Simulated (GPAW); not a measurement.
# Ballistic transport through a Nb chain with an H atom on top of one atom, cheap and dear

Wanted: the zero-bias transmission of a Nb chain with an H atom on top of one atom on a ladder of levels, with run times.

Program: GPAW 26.7.0. Level of theory: GPAW LCAO, PAW setups; Landauer transmission from Green's functions with principal layers (ASE), zero bias. Results are calculated unless marked as measured.

## Step 1: The structure

The cell holds 16 atoms: 15 Nb and 1 H. Its edges and angles: a = 9.000 Å, b = 9.000 Å, c = 35.250 Å, α = 90.0°, β = 90.0°, γ = 90.0°. Regions: left lead, 7 atoms (7 Nb); channel, 2 atoms (1 Nb and 1 H); right lead, 7 atoms (7 Nb). Vacuum lies along a and b. The structure is stacked along c, and the current runs across the ab planes.

## Step 2: GPAW, dzp

The script solves lead and junction separately, takes H and S in the orbital basis, and joins semi-infinite leads through their self-energies; the dzp basis is the working standard.

Input file run.py:

```python
import json
import numpy as np
from ase import Atoms
from ase.transport.calculators import TransportCalculator
from gpaw import GPAW, FermiDirac
from gpaw.lcao.tools import get_lcao_hamiltonian
from scipy.linalg import eigh

# The junction with lead layers at both ends, along the third cell vector
device = Atoms(
    ['Nb', 'Nb', 'Nb', 'Nb', 'Nb', 'Nb', 'Nb', 'Nb', 'H', 'Nb', 'Nb', 'Nb', 'Nb', 'Nb', 'Nb', 'Nb'],
    positions=[
        [4.50000, 4.50000, 1.17500],
        [4.50000, 4.50000, 3.52500],
        [4.50000, 4.50000, 5.87500],
        [4.50000, 4.50000, 8.22500],
        [4.50000, 4.50000, 10.57500],
        [4.50000, 4.50000, 12.92500],
        [4.50000, 4.50000, 15.27500],
        [4.50000, 4.50000, 17.62500],
        [5.78100, 4.50000, 17.62500],
        [4.50000, 4.50000, 19.97500],
        [4.50000, 4.50000, 22.32500],
        [4.50000, 4.50000, 24.67500],
        [4.50000, 4.50000, 27.02500],
        [4.50000, 4.50000, 29.37500],
        [4.50000, 4.50000, 31.72500],
        [4.50000, 4.50000, 34.07500]],
    cell=[[9.0, 0.0, 0.0], [0.0, 9.0, 0.0], [0.0, 0.0, 35.25]],
    pbc=True)

# One principal layer of the lead: the first 5 atoms of the device
lead = Atoms(
    ['Nb', 'Nb', 'Nb', 'Nb', 'Nb'],
    positions=[
        [4.50000, 4.50000, 1.17500],
        [4.50000, 4.50000, 3.52500],
        [4.50000, 4.50000, 5.87500],
        [4.50000, 4.50000, 8.22500],
        [4.50000, 4.50000, 10.57500]],
    cell=[[9.0, 0.0, 0.0], [0.0, 9.0, 0.0], [0.0, 0.0, 11.75]],
    pbc=True)

settings = dict(mode='lcao', basis='dzp', xc='PBE', h=0.2,
                occupations=FermiDirac(0.1), maxiter=250,
                mixer=dict(beta=0.1, nmaxold=8, weight=100.0),
                convergence=dict(density=0.0001))
energies = np.arange(-2, 2 + 1e-9, 0.05)
eta = 0.0001
n1, n2 = 1, 1
# k and -k transmit alike, so half of the mesh across the current serves
mesh = [(i, j) for i in range(n1) for j in range(n2) if (i, j) <= (-i % n1, -j % n2)]
weights = np.array([1 if (i, j) == (-i % n1, -j % n2) else 2 for i, j in mesh]) / (n1 * n2)

# [... helper functions left out ...]
fermi_lead = ground_state(lead, (1, 1, 10), 'lead.txt')
fermi_device = ground_state(device, (1, 1, 2), 'device.txt')
# [... loop over the mesh left out, but for ...]
        # Shift the lead onto the potential of the device's first layer
        shift = ((H[:, 0, 0] - H0[:, 0, 0]) / S0[0, 0]).real.mean()
# [...]
kT = 8.617333e-5 * 77
bias = [0.1, 0.2, 0.5, 1.0, 1.5, 2.0]
# [... integrals and printing left out ...]
```

Started as:

```
$ OMP_NUM_THREADS=1 OPENBLAS_NUM_THREADS=1 python run.py
```

The program printed:

```text
basis functions: device 440, principal layer 145
Fermi level: lead -2.3976 eV, device -2.3932 eV; lead shifted by -0.0221 eV
largest coupling past the next layer 3.08e-07 eV, largest misfit of the first layer 0.028 eV
  E-E_F (eV)   T (one spin)  [channel counts left out]
    -2.000    2.9677e+00
    -1.950    2.9696e+00
    -1.900    2.9712e+00
    -1.850    2.9727e+00
    -1.800    2.9740e+00
    -1.750    2.9752e+00
    -1.700    2.9763e+00
    -1.650    2.9774e+00
    -1.600    2.9784e+00
    -1.550    2.9793e+00
    -1.500    2.9803e+00
    -1.450    2.9921e+00
    -1.400    2.9819e+00
    -1.350    2.9939e+00
    -1.300    3.0179e+00
    -1.250    3.0465e+00
[...]
1.650    4.9690e+00
     1.700    3.8548e+00
     1.750    3.2093e+00
     1.800    2.9529e+00
     1.850    1.9648e+00
     1.900    1.9885e+00
     1.950    1.9927e+00
     2.000    1.9941e+00
conductance at 77 K: 4.9973 G0 a cell; thermopower 0.06402 uV/K
current from the zero-bias T(E) at 0.1 V: 38.724 uA
current from the zero-bias T(E) at 0.2 V: 77.458 uA
current from the zero-bias T(E) at 0.5 V: 193.37 uA
current from the zero-bias T(E) at 1.0 V: 373.14 uA
current from the zero-bias T(E) at 1.5 V: 539.52 uA
current from the zero-bias T(E) at 2.0 V: 700.72 uA
```

Run time: 3.4 min. Hardware: 1 thread of Arm Neoverse V2, shared host; peak memory 1.5 GiB.

Numbers from this step:

| Item | Value |
| --- | --- |
| conductance | 4.997 G₀ |
| largest coupling past the next principal layer | 3.08e-7 eV |
| largest misfit of the first principal layer | 0.02783 eV |
| shift that aligns the lead | -0.02207 eV |
| basis functions of the junction | 440 |
| basis functions of a principal layer | 145 |
| transmission at the Fermi level (one spin) | 4.997 |

One spin. The transmission, zone mean by energy, zero at the Fermi level:

| energy (eV) | transmission, zone mean |
| --- | --- |
| -2.000 | 2.97 |
| -1.800 | 2.97 |
| -1.600 | 2.98 |
| -1.400 | 2.98 |
| -1.200 | 3.08 |
| -1.000 | 3.26 |
| -0.800 | 3.46 |
| -0.600 | 3.65 |
| -0.400 | 3.88 |
| -0.200 | 4.98 |
| -0.100 | 5.01 |
| 0.000 | 5.00 |
| 0.200 | 4.98 |
| 0.400 | 4.96 |
| 0.600 | 4.97 |
| 0.800 | 4.94 |
| 1.000 | 4.94 |
| 1.200 | 4.95 |
| 1.400 | 4.97 |
| 1.600 | 4.95 |
| 1.800 | 2.95 |
| 2.000 | 1.99 |

Not self-consistent under bias; the bias window is split evenly. Table of current through one cell, from the zero-bias transmission by bias:

| bias (V) | current through one cell, from the zero-bias transmission (mA) |
| --- | --- |
| 0.100 | 0.0387 |
| 0.200 | 0.0775 |
| 0.500 | 0.193 |
| 1.000 | 0.373 |
| 1.500 | 0.540 |
| 2.000 | 0.701 |

Table of transmission of the three most open eigenchannels by energy, zero at the Fermi level:

| energy (eV) | channel 1 | channel 2 | channel 3 |
| --- | --- | --- | --- |
| -2.00 | 0.995 | 0.995 | 0.978 |
| -1.90 | 0.996 | 0.995 | 0.980 |
| -1.80 | 0.997 | 0.996 | 0.981 |
| -1.70 | 0.998 | 0.996 | 0.982 |
| -1.55 | 0.998 | 0.997 | 0.984 |
| -1.45 | 0.999 | 0.997 | 0.985 |
| -1.35 | 0.998 | 0.998 | 0.986 |
| -1.25 | 0.998 | 0.998 | 0.988 |
| -1.15 | 0.998 | 0.998 | 0.989 |
| -1.05 | 0.998 | 0.998 | 0.990 |
| -0.90 | 0.998 | 0.998 | 0.992 |
| -0.80 | 0.998 | 0.997 | 0.993 |
| -0.70 | 0.998 | 0.997 | 0.994 |
| -0.60 | 0.998 | 0.997 | 0.994 |
| -0.50 | 0.998 | 0.997 | 0.994 |
| -0.40 | 0.998 | 0.997 | 0.994 |
| -0.25 | 0.998 | 0.998 | 0.995 |
| -0.15 | 0.998 | 0.998 | 0.996 |
| -0.05 | 0.998 | 0.998 | 0.994 |
| 0.00 | 0.998 | 0.998 | 0.994 |
| 0.05 | 0.998 | 0.998 | 0.994 |
| 0.15 | 0.998 | 0.998 | 0.994 |
| 0.25 | 0.999 | 0.998 | 0.994 |
| 0.40 | 0.999 | 0.999 | 0.993 |
| 0.50 | 0.999 | 0.999 | 0.993 |
| 0.60 | 0.999 | 0.999 | 0.993 |
| 0.70 | 0.999 | 0.998 | 0.993 |
| 0.80 | 0.999 | 0.998 | 0.994 |
| 0.90 | 0.999 | 0.997 | 0.994 |
| 1.05 | 0.999 | 0.996 | 0.996 |
| 1.15 | 0.999 | 0.996 | 0.995 |
| 1.25 | 0.999 | 0.997 | 0.994 |
| 1.35 | 0.999 | 0.996 | 0.995 |
| 1.45 | 0.999 | 0.997 | 0.995 |
| 1.55 | 0.999 | 0.995 | 0.991 |
| 1.70 | 0.998 | 0.993 | 0.976 |
| 1.80 | 0.999 | 0.980 | 0.868 |
| 1.90 | 0.999 | 0.989 | 6.6e-7 |
| 2.00 | 0.999 | 0.996 | 6.5e-7 |

Couplings past the next layer reach 3.1e-7 eV, small enough to drop; the matrix elements of the cell's first layer differ from the bulk lead's by up to 0.028 eV. That layer keeps its own values in the calculation, and only beyond it is the lead taken as perfect. The Fermi levels of lead and junction count from different zeros of potential, one for each periodic cell; with both set to zero, the small remaining shift is what aligns them. By hand: G = 4.997 × 77.48 μS = 387 μS, a resistance of 2.58 kΩ; at 0.1 V a linear junction would pass 38.7 μA, and the integral over the bias window gives 38.7 μA.

## Step 3: GPAW, szp: basis = "szp(dzp)"

The second zeta is dropped, the polarisation orbitals stay.

run.py: that of step 2 with these lines changed.

```diff
@@ -43,3 +43,3 @@
 
-settings = dict(mode='lcao', basis='dzp', xc='PBE', h=0.2,
+settings = dict(mode='lcao', basis='szp(dzp)', xc='PBE', h=0.2,
                 occupations=FermiDirac(0.1), maxiter=250,
```

The program printed:

```text
basis functions: device 244, principal layer 80
Fermi level: lead -2.5972 eV, device -2.6055 eV; lead shifted by -0.0136 eV
largest coupling past the next layer 3.00e-07 eV, largest misfit of the first layer 0.021 eV
  E-E_F (eV)   T (one spin)  [channel counts left out]
    -2.000    2.9601e+00
    -1.950    2.9631e+00
    -1.900    2.9655e+00
    -1.850    2.9675e+00
    -1.800    2.9692e+00
    -1.750    2.9707e+00
    -1.700    2.9721e+00
    -1.650    2.9735e+00
    -1.600    2.9749e+00
    -1.550    2.9764e+00
    -1.500    2.9779e+00
    -1.450    2.9795e+00
    -1.400    2.9811e+00
    -1.350    2.9826e+00
    -1.300    2.9847e+00
    -1.250    2.9943e+00
[...]
1.650    4.9263e+00
     1.700    4.8726e+00
     1.750    4.7559e+00
     1.800    4.8310e+00
     1.850    3.8523e+00
     1.900    3.4467e+00
     1.950    1.9905e+00
     2.000    1.9946e+00
conductance at 77 K: 5.0086 G0 a cell; thermopower 0.02894 uV/K
current from the zero-bias T(E) at 0.1 V: 38.807 uA
current from the zero-bias T(E) at 0.2 V: 77.601 uA
current from the zero-bias T(E) at 0.5 V: 193.58 uA
current from the zero-bias T(E) at 1.0 V: 373.14 uA
current from the zero-bias T(E) at 1.5 V: 538.94 uA
current from the zero-bias T(E) at 2.0 V: 698.8 uA
```

Elapsed: 2.2 min, on 1 thread; peak memory 1.4 GiB.

Numbers from this step:

```
conductance                                    : 5.009 G₀
largest coupling past the next principal layer : 3.00e-7 eV
largest misfit of the first principal layer    : 0.02103 eV
shift that aligns the lead                     : -0.01360 eV
basis functions of the junction                : 244
basis functions of a principal layer           : 80
transmission at the Fermi level (one spin)     : 5.009
```

One spin. Table of transmission, zone mean by energy, zero at the Fermi level:

energy (eV), transmission, zone mean and a bar from the least value:
```
    -2.00       2.96 ##########
    -1.90       2.97 ##########
    -1.80       2.97 ##########
    -1.70       2.97 ##########
    -1.55       2.98 ##########
    -1.45       2.98 ##########
    -1.35       2.98 ##########
    -1.25       2.99 ##########
    -1.15       3.03 ##########
    -1.05       3.09 ###########
    -0.90       3.25 ############
    -0.80       3.37 ##############
    -0.70       3.49 ###############
    -0.60       3.61 ################
    -0.50       3.74 #################
    -0.40       3.87 ###################
    -0.25       4.95 #############################
    -0.15       4.99 ##############################
    -0.05       5.01 ##############################
     0.00       5.01 ##############################
     0.05       5.00 ##############################
     0.15       5.00 ##############################
     0.25       5.00 ##############################
     0.40       4.98 ##############################
     0.50       4.98 ##############################
     0.60       4.98 ##############################
     0.70       4.98 ##############################
     0.80       4.97 ##############################
     0.90       4.97 ##############################
     1.05       4.98 ##############################
     1.15       4.98 ##############################
     1.25       4.98 ##############################
     1.35       4.97 ##############################
     1.45       4.96 #############################
     1.55       4.95 #############################
     1.70       4.87 #############################
     1.80       4.83 ############################
     1.90       3.45 ##############
     2.00       1.99
```

Not self-consistent under bias; the bias window is split evenly. The current through one cell, from the zero-bias transmission by bias:

| bias (V) | current through one cell, from the zero-bias transmission (mA) |
| --- | --- |
| 0.100 | 0.0388 |
| 0.200 | 0.0776 |
| 0.500 | 0.194 |
| 1.000 | 0.373 |
| 1.500 | 0.539 |
| 2.000 | 0.699 |

Transmission of the three most open eigenchannels against energy, zero at the Fermi level:

| energy (eV) | channel 1 | channel 2 | channel 3 |
| --- | --- | --- | --- |
| -2.00 | 0.994 | 0.990 | 0.975 |
| -1.85 | 0.996 | 0.994 | 0.978 |
| -1.70 | 0.997 | 0.995 | 0.980 |
| -1.60 | 0.998 | 0.996 | 0.981 |
| -1.45 | 0.998 | 0.996 | 0.985 |
| -1.30 | 0.999 | 0.997 | 0.988 |
| -1.15 | 0.998 | 0.998 | 0.991 |
| -1.05 | 0.998 | 0.998 | 0.992 |
| -0.90 | 0.998 | 0.998 | 0.993 |
| -0.75 | 0.998 | 0.998 | 0.994 |
| -0.60 | 0.998 | 0.997 | 0.994 |
| -0.50 | 0.998 | 0.997 | 0.994 |
| -0.35 | 0.999 | 0.997 | 0.994 |
| -0.20 | 0.999 | 0.998 | 0.995 |
| -0.05 | 0.999 | 0.998 | 0.994 |
| 0.00 | 0.999 | 0.998 | 0.994 |
| 0.05 | 0.999 | 0.998 | 0.994 |
| 0.20 | 0.999 | 0.999 | 0.994 |
| 0.35 | 0.999 | 0.999 | 0.994 |
| 0.50 | 0.999 | 0.999 | 0.994 |
| 0.60 | 0.999 | 0.999 | 0.994 |
| 0.75 | 0.999 | 0.998 | 0.994 |
| 0.90 | 0.999 | 0.998 | 0.994 |
| 1.05 | 0.999 | 0.997 | 0.995 |
| 1.15 | 0.999 | 0.997 | 0.996 |
| 1.30 | 0.999 | 0.997 | 0.996 |
| 1.45 | 0.999 | 0.997 | 0.996 |
| 1.60 | 0.999 | 0.997 | 0.995 |
| 1.70 | 0.999 | 0.997 | 0.991 |
| 1.85 | 0.996 | 0.980 | 0.973 |
| 2.00 | 0.999 | 0.996 | 9.7e-6 |

The conductance, 5.01 G₀, lies 0.2 % above that of the dzp run.

## Step 4: Minimal basis

The minimal basis is the cheapest rung: no second zeta and no polarisation.

run.py: that of step 3 with these lines changed.

```diff
@@ -43,3 +43,3 @@
 
-settings = dict(mode='lcao', basis='szp(dzp)', xc='PBE', h=0.2,
+settings = dict(mode='lcao', basis='sz(dzp)', xc='PBE', h=0.2,
                 occupations=FermiDirac(0.1), maxiter=250,
```

The program printed:

```text
basis functions: device 196, principal layer 65
Fermi level: lead -2.6646 eV, device -2.6805 eV; lead shifted by -0.0114 eV
largest coupling past the next layer 2.93e-07 eV, largest misfit of the first layer 0.020 eV
  E-E_F (eV)   T (one spin)  [channel counts left out]
    -2.000    2.9561e+00
    -1.950    2.9596e+00
    -1.900    2.9625e+00
[...]
1.950    3.7607e+00
     2.000    3.4781e+00
conductance at 77 K: 5.0043 G0 a cell; thermopower 0.007952 uV/K
current from the zero-bias T(E) at 0.1 V: 38.772 uA
current from the zero-bias T(E) at 0.2 V: 77.527 uA
current from the zero-bias T(E) at 0.5 V: 193.34 uA
current from the zero-bias T(E) at 1.0 V: 372.92 uA
current from the zero-bias T(E) at 1.5 V: 539.08 uA
current from the zero-bias T(E) at 2.0 V: 699.52 uA
```

Run time: 99 s. Hardware: 1 thread; peak memory 1.3 GiB.

This step gave:

```
conductance                                    : 5.004 G₀
largest coupling past the next principal layer : 2.93e-7 eV
largest misfit of the first principal layer    : 0.02050 eV
shift that aligns the lead                     : -0.01139 eV
basis functions of the junction                : 196
basis functions of a principal layer           : 65
transmission at the Fermi level (one spin)     : 5.004
```

The conductance equals that of the dzp run to 0.2 %.

## Step 5: revPBE in the dzp basis: xc = "revPBE"

Back in the dzp basis, the functional changes from PBE to revPBE, to set the spread between functionals beside that between bases.

run.py: that of step 4 with these lines changed.

```diff
@@ -43,3 +43,3 @@
 
-settings = dict(mode='lcao', basis='sz(dzp)', xc='PBE', h=0.2,
+settings = dict(mode='lcao', basis='dzp', xc='revPBE', h=0.2,
                 occupations=FermiDirac(0.1), maxiter=250,
```

The program printed:

```text
basis functions: device 440, principal layer 145
Fermi level: lead -2.3190 eV, device -2.3140 eV; lead shifted by -0.0229 eV
largest coupling past the next layer 3.45e-07 eV, largest misfit of the first layer 0.028 eV
  E-E_F (eV)   T (one spin)  [channel counts left out]
    -2.000    2.9691e+00
    -1.950    2.9710e+00
    -1.900    2.9726e+00
[...]
1.950    1.9931e+00
     2.000    1.9943e+00
conductance at 77 K: 4.9875 G0 a cell; thermopower 0.08313 uV/K
current from the zero-bias T(E) at 0.1 V: 38.649 uA
current from the zero-bias T(E) at 0.2 V: 77.31 uA
current from the zero-bias T(E) at 0.5 V: 193.03 uA
current from the zero-bias T(E) at 1.0 V: 372.38 uA
current from the zero-bias T(E) at 1.5 V: 538.67 uA
current from the zero-bias T(E) at 2.0 V: 699.92 uA
```

It took 3.4 min on 1 thread; peak memory 1.5 GiB.

This step gave:

* conductance: 4.987 G₀
* largest coupling past the next principal layer: 3.45e-7 eV
* largest misfit of the first principal layer: 0.02756 eV
* shift that aligns the lead: -0.02295 eV
* basis functions of the junction: 440
* basis functions of a principal layer: 145
* transmission at the Fermi level (one spin): 4.987

The conductance equals that of the dzp run to 0.2 %.

## Step 6: Cost and result by level

Times are for 1 thread of Arm Neoverse V2, shared host. The runs compared:

| no. | run | conductance (G₀) | time | memory (GiB) |
| --- | --- | --- | --- | --- |
| 1 | dzp | 4.997 | 3.4 min | 1.5 |
| 2 | szp | 5.009 | 2.2 min | 1.4 |
| 3 | sz | 5.004 | 99 s | 1.3 |
| 4 | dzp revPBE | 4.987 | 3.4 min | 1.5 |

## Step 7: Comparison

The curves are compared point by point over the common energies.

This step: comparison of transmission and cost over codes and levels (GPAW 26.7.0).

Ladder, by row:

| step | code | T at the Fermi level (sum over the listed spins) | conductance (G0) | r.m.s. T(E) from the first | wall time (s) | peak memory (GiB) | threads |
| --- | --- | --- | --- | --- | --- | --- | --- |
| dzp | GPAW | 4.997 | 4.997 | 0 | 201.6 | 1.48 | 1 |
| szp | GPAW | 5.009 | 5.009 | 0.3974 | 129.1 | 1.37 | 1 |
| sz | GPAW | 5.004 | 5.004 | 0.4611 | 99.36 | 1.3 | 1 |
| dzp-revPBE | GPAW | 4.987 | 4.987 | 0.1062 | 204.5 | 1.48 | 1 |

The transmission, zone mean, sum over the listed spins by energy, zero at the Fermi level:

| energy (eV) | dzp | szp | sz | dzp-revPBE |
| --- | --- | --- | --- | --- |
| -2.000 | 2.97 | 2.96 | 2.96 | 2.97 |
| -1.800 | 2.97 | 2.97 | 2.97 | 2.98 |
| -1.600 | 2.98 | 2.97 | 2.97 | 2.98 |
| -1.450 | 2.99 | 2.98 | 2.98 | 3.90 |
| -1.400 | 2.98 | 2.98 | 2.98 | 2.98 |
| -1.200 | 3.08 | 3.01 | 3.02 | 3.08 |
| -1.000 | 3.26 | 3.13 | 3.16 | 3.26 |
| -0.800 | 3.46 | 3.37 | 3.39 | 3.46 |
| -0.600 | 3.65 | 3.61 | 3.63 | 3.65 |
| -0.400 | 3.88 | 3.87 | 3.88 | 3.88 |
| -0.200 | 4.98 | 4.97 | 4.96 | 4.98 |
| -0.100 | 5.01 | 5.01 | 5.00 | 5.00 |
| -0.050 | 5.01 | 5.01 | 5.01 | 5.00 |
| 0.000 | 5.00 | 5.01 | 5.00 | 4.99 |
| 0.200 | 4.98 | 5.00 | 5.00 | 4.97 |
| 0.400 | 4.96 | 4.98 | 4.98 | 4.95 |
| 0.600 | 4.97 | 4.98 | 4.98 | 4.96 |
| 0.800 | 4.94 | 4.97 | 4.98 | 4.94 |
| 1.000 | 4.94 | 4.98 | 4.98 | 4.94 |
| 1.200 | 4.95 | 4.98 | 4.98 | 4.95 |
| 1.400 | 4.97 | 4.97 | 4.96 | 4.96 |
| 1.600 | 4.95 | 4.94 | 4.92 | 4.94 |
| 1.800 | 2.95 | 4.83 | 3.97 | 2.96 |
| 2.000 | 1.99 | 1.99 | 3.48 | 1.99 |

[end of part 1 of 2]

[Logs are printed without paths, hosts, clocks, repeated set-up lines and the standing remarks that a program may print on its own settings, such as how far it seeks lower states.]

[Hosts, paths, dates, database ids (printed as entryN), source tags and the programs' standing remarks are cut or masked in the printed files.]
